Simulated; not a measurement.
PtS:

```
Pt S
1.0
     0.00000    2.66755    2.66755
     2.66755    0.00000    2.66755
     2.66755    2.66755    0.00000
Pt S
1 1
Cartesian
  2.6676 2.6676 2.6676
  0.0000 0.0000 0.0000
```

The cell comes from a database or a generator and needn't be the stable form of this composition.

```yaml
Program: an electronic-structure code
Task: relaxation of cell and atoms
Functional: HSE06
Potentials_or_basis: built-in PAW
Cutoff: "420 eV (not typed: the program's choice for these potentials)"
k_mesh: 5 × 5 × 5
Occupations: fermi-dirac, width 0.05 eV
Spin: no spin polarisation
```

At the start: volume 18.98 Å³/atom.

Task: How do energy, volume and symmetry change on relaxing?

Result: It ends after 6 steps and the volume is 15.60 Å³/atom (-17.8 %); space group Fm-3m (No. 225, to 0.05 Å).

Step by step:
| step | energy change (eV) | largest force (eV/Å) | volume (Å³) |
| --- | --- | --- | --- |
| 1 | 0.0000 | 0.0000 | 37.96 |
| 2 | -0.4799 | 0.0000 | 32.68 |
| 3 | -0.5048 | 0.0000 | 30.52 |
| 4 | -0.5124 | 0.0000 | 31.26 |
| 5 | -0.5124 | 0.0000 | 31.21 |
| 6 | -0.5106 | 0.0000 | 31.21 |

Final structure:
```
Pt S
1.0
     0.00000    2.49886    2.49886
     2.49886    0.00000    2.49886
     2.49886    2.49886    0.00000
Pt S
1 1
Direct
  0.50000 0.50000 0.50000
  0.00000 0.00000 0.00000
```

Caveat: the k mesh is coarse (spacing up to 0.41 Å⁻¹), so the values aren't converged, least of all with exact exchange; the volume moved by over 15 %; the plane-wave basis is chosen anew once the cell has moved, so the energies of steps on either side of that aren't comparable; the PAW data sets come from PBE, with cores solved anew for the run's functional, which leaves a small shift of forces and pressure.

Timing: the HSE06 cell relaxation behind this (2 atoms in its input) needed 66 s (wall time) on one NVIDIA H100 GPU, with 2 threads of AMD EPYC 7R13 (Zen 3). The host was shared, and the program was a development build.
